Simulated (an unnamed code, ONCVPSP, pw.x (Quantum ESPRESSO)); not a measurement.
## Equation-of-state test of one ONCV potential (boron (B))

- Element: B (Z = 5)
- Generator: ONCVPSP 4.0.1.1 (patched build)
- Type: optimised norm-conserving Vanderbilt (ONCV)
- Functional: LDA (Perdew-Wang 92)
- Relativity: scalar-relativistic
- Frozen core: [He]
- Valence charge: 3
- Reference configuration: 2s1.5 2p1.5
- Partial waves: 2s: rc 1.55 bohr, ncon 4, nbas 8, qcut 3.7 1/bohr, 2 projectors, debl 0.4 Ha; 2p: rc 2.40 bohr, ncon 4, nbas 9, qcut 6.8 1/bohr, 2 projectors, debl 2.1 Ha; d scattering state at 0.39 Ha: rc 2.40 bohr, ncon 4, nbas 7, qcut 4.7 1/bohr, 1 projector
- Local potential: polynomial inside 1.40 bohr (lpopt 5, dvloc0 0 Ha)
- Core correction: Teter function, fcfact 3.75, rcfact 1.35

Atomic tests: cutoffs needed: 17 Ha and 66 Ha (the cutoffs (Ha) at which the residual kinetic energy of the hardest occupied pseudo-wave falls to 1 and 0.1 mHa per electron); ghost test: no bound ghost flagged; GHOST(+) flags only above 600 eV; largest excitation error: +125 meV (all-electron minus pseudo) for 2s1 2p0, out of 4 test configurations.

Crystal test: sc B in pw.x 7.5, no spin, 17³ k-points, Fermi–Dirac smearing 0.01 Ry, cutoffs 155/620 Ry. The reference is all-electron LAPW (unnamed code) with the same functional, mesh and smearing; V0 and B0 come from Birch–Murnaghan fits to the pressures at five volumes. Errors are pseudo minus all-electron; Δ is the rms difference of the E(V) curves that follow from these fits, minima aligned, over ±6 % about the mean V0. Mesh and smearing are coarse, so the numbers serve the comparison and aren't converged zero-temperature values; the lattice is a test structure that the element need not adopt.

```csv
V (Å³/atom),P all-electron (GPa),P pseudo (GPa)
6.193,12.68,6.84
6.356,5.37,0.11
6.519,-1.14,-5.90
6.682,-6.94,-11.25
6.845,-12.11,-16.01
```

All-electron: a0 = 1.865 Å (V0 = 6.49 Å³/atom), B0 = 249.7 GPa.

Pseudopotential: mean pressure error (GPa): -4.82; a0 (Å): 1.853; a0 error (%): -0.67; B0 error (%): -0.9; Δ (meV/atom): 7.1. The largest radius (2.40 bohr) exceeds half the bond length (1.77 bohr), so the spheres overlap, which is one possible source of error among others. This is a poor potential for the solid.

Question: At the middle volume, how do free energy and pressure move when the wave cutoff is lowered (ecutrho kept at four times it)?

Answer:

```tsv
cutoff (Ry)	shift of F (meV/atom)	shift of P (GPa)
70	+33.0	-0.11
93	+25.6	+0.80
124	+13.1	-0.72
```

The run at the middle volume (165 k-points, 5 iterations) took about 24 s on one core of a shared host (Neoverse-N1, 64 threads, 124 GiB, load 53).
